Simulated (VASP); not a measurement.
# Settings for Li: density of states

Li, Fm-3m (no. 225), 1 atom in the cell. RPBE; PAW potentials Li_sv (PBE set). VASP 6.6.1.

Wanted: density of states by 0.5 eV bins within 4 %; centre of the states within 12 eV below the valence top within 0.01 eV; states at the Fermi level within 4 %.

What the run is for: density of states.

Centre of the states within 12 eV below the valence top: counted from the Fermi level.

POSCAR:
```
Li
1.0
    0.0000000000      2.2020000000      2.2020000000
    2.2020000000      0.0000000000      2.2020000000
    2.2020000000      2.2020000000      0.0000000000
Li
1
Direct
    0.0000000000      0.0000000000      0.0000000000
```

The series start from Plane-wave cutoff (eV): 580; k-point mesh: 14 × 14 × 14; Energy points (NEDOS): 2001; Occupations for the DOS: ISMEAR=-5; Precision mode (PREC): Accurate; Electronic threshold (eV): 1e-6. Each series keeps the choices made before it, and each single choice may use up half of a tolerance. Times cover all steps of a run.

## Plane-wave cutoff (eV)

| Plane-wave cutoff (eV) | Density of states by 0.5 eV bins, largest deviation against the largest value | Centre of the states within 12 eV below the valence top (eV) | States at the Fermi level (states/eV/atom) | Time (s) |
|---|---|---|---|---|
| 400 | 7.3 % | -1.306 | 0.5697 | 11 |
| 500 | 0.77 % | -1.346 | 0.5634 | 13 |
| 580 | 0.63 % | -1.347 | 0.5633 | 12 |
| 650 | 0.44 % | -1.349 | 0.5628 | 24 |
| 800 (reference) | 0 % | -1.352 | 0.5615 | 31 |

Chosen: 650, the loosest value from which every tighter one stays within half of the tolerance.

## k-point mesh

| k-point mesh | Density of states by 0.5 eV bins, largest deviation against the largest value | Centre of the states within 12 eV below the valence top (eV) | States at the Fermi level (states/eV/atom) | Time (s) |
|---|---|---|---|---|
| 6 × 6 × 6 | 40 % | -1.253 | 0.6855 | 14 |
| 8 × 8 × 8 | 44 % | -1.304 | 0.6293 | 14 |
| 9 × 9 × 9 | 27 % | -1.321 | 0.5357 | 17 |
| 12 × 12 × 12 | 16 % | -1.343 | 0.5781 | 20 |
| 14 × 14 × 14 | 10 % | -1.349 | 0.5628 | 24 |
| 17 × 17 × 17 | 7.1 % | -1.354 | 0.5294 | 26 |
| 21 × 21 × 21 | 3.4 % | -1.358 | 0.531 | 34 |
| 25 × 25 × 25 | 1.2 % | -1.360 | 0.5343 | 50 |
| 31 × 31 × 31 (reference) | 0 % | -1.361 | 0.5336 | 80 |

Chosen: 25 × 25 × 25.

## Energy points (NEDOS)

| Energy points (NEDOS) | Density of states by 0.5 eV bins, largest deviation against the largest value | Centre of the states within 12 eV below the valence top (eV) | States at the Fermi level (states/eV/atom) | Time (s) |
|---|---|---|---|---|
| 301 | 1.1 % | -1.338 | 0.5346 | 50 |
| 501 | 0.75 % | -1.374 | 0.5214 | 49 |
| 1001 | 0.65 % | -1.364 | 0.5285 | 54 |
| 2001 | 0.82 % | -1.360 | 0.5343 | 50 |
| 4001 (reference) | 0 % | -1.362 | 0.5325 | 48 |

Chosen: 1001.

## Occupations for the DOS

| Occupations for the DOS | Density of states by 0.5 eV bins, largest deviation against the largest value | Centre of the states within 12 eV below the valence top (eV) | States at the Fermi level (states/eV/atom) | Time (s) |
|---|---|---|---|---|
| ISMEAR=-5 | 0 % | -1.364 | 0.5285 | 54 |
| ISMEAR=-4 | 0 % | -1.364 | 0.5285 | 47 |
| ISMEAR=0 SIGMA=0.05 | 5.3 % | -1.363 | 0.5151 | 47 |
| ISMEAR=0 SIGMA=0.1 | 6.4 % | -1.363 | 0.5013 | 47 |
| ISMEAR=-15 SIGMA=0.025 | 0.071 % | -1.364 | 0.5285 | 50 |
| ISMEAR=1 SIGMA=0.1 | 4.6 % | -1.360 | 0.5252 | 47 |

Chosen: ISMEAR=-5; no other choice that stays within half of the tolerance saves 30 % of the time.

## Precision mode (PREC)

| Precision mode (PREC) | Density of states by 0.5 eV bins, largest deviation against the largest value | Centre of the states within 12 eV below the valence top (eV) | States at the Fermi level (states/eV/atom) | Time (s) |
|---|---|---|---|---|
| Normal | 0.014 % | -1.364 | 0.5286 | 30 |
| Accurate (reference) | 0 % | -1.364 | 0.5285 | 54 |

Chosen: Normal.

## Electronic threshold (eV)

| Electronic threshold (eV) | Density of states by 0.5 eV bins, largest deviation against the largest value | Centre of the states within 12 eV below the valence top (eV) | States at the Fermi level (states/eV/atom) | Time (s) |
|---|---|---|---|---|
| 0.001 | 0.014 % | -1.365 | 0.5284 | 33 |
| 0.0001 | 0.043 % | -1.364 | 0.529 | 34 |
| 1e-5 | 0.043 % | -1.364 | 0.529 | 34 |
| 1e-6 (reference) | 0 % | -1.364 | 0.5286 | 30 |

Chosen: 0.001.

## All choices together

| Input | Density of states by 0.5 eV bins, largest deviation against the largest value | Centre of the states within 12 eV below the valence top (eV) | States at the Fermi level (states/eV/atom) |
|---|---|---|---|
| the program's defaults in the DOS step but for cutoff and precision (naive) | 87 % | -1.653 | 0.3085 |
| chosen settings | 2.2 % | -1.365 | 0.5284 |
| reference settings throughout | 0 % | -1.367 | 0.5297 |

The tolerance is met.

## The input

INCAR.step1:
```
GGA      = RP             # functional
ISMEAR   = 1              # smearing method
SIGMA    = 0.1            # smearing width, eV
LWAVE    = False          # write WAVECAR
LCHARG   = True           # write CHGCAR
NBANDS   = 16             # bands
PREC     = Normal         # precision mode
LASPH    = True           # aspherical terms in the spheres
LREAL    = False          # projectors in reciprocal space
ALGO     = Normal         # electronic algorithm
EDIFF    = 0.001          # SCF threshold, eV
NELM     = 120            # most SCF steps
GGA_COMPAT= False        
ENCUT    = 650            # plane-wave cutoff, eV
```

INCAR.step2, as INCAR.step1 but for:
```
- ISMEAR = 1
- SIGMA = 0.1
- LCHARG = True
+ ISMEAR = -5
+ LCHARG = False
+ NEDOS = 1001
+ LORBIT = 11
+ EMIN = -16.5477
+ EMAX = 8.4523
+ ICHARG = 11
```

KPOINTS.step1:
```
k-points
0
Gamma
  12 12 12
```

KPOINTS.step2:
```
Automatic mesh
0
Gamma
  25 25 25
  0 0 0
```

Commands (each step's output is kept before the next begins):
```
cat potpaw_PBE.64/Li_sv/POTCAR > POTCAR
cp INCAR.step1 INCAR
cp KPOINTS.step1 KPOINTS
mpirun -np 1 vasp_std > vasp.out
cp INCAR.step2 INCAR
cp KPOINTS.step2 KPOINTS
mpirun -np 1 vasp_std > vasp.out
```

The chosen input took VASP 6.6.1 33 s on 1 core (Intel Xeon 6975P-C (Granite Rapids)), a shared host.

## An input that fails: tetrahedra on too few k points

VASP's message: IBZKPT: tetrahedron method fails for NKPT<4. NKPT = 1.

k mesh: 14 × 14 × 14 becomes 1 × 1 × 1.

Changes against the starting input:
```
(step 2)
- NELM = 120
+ NELM = 55
```
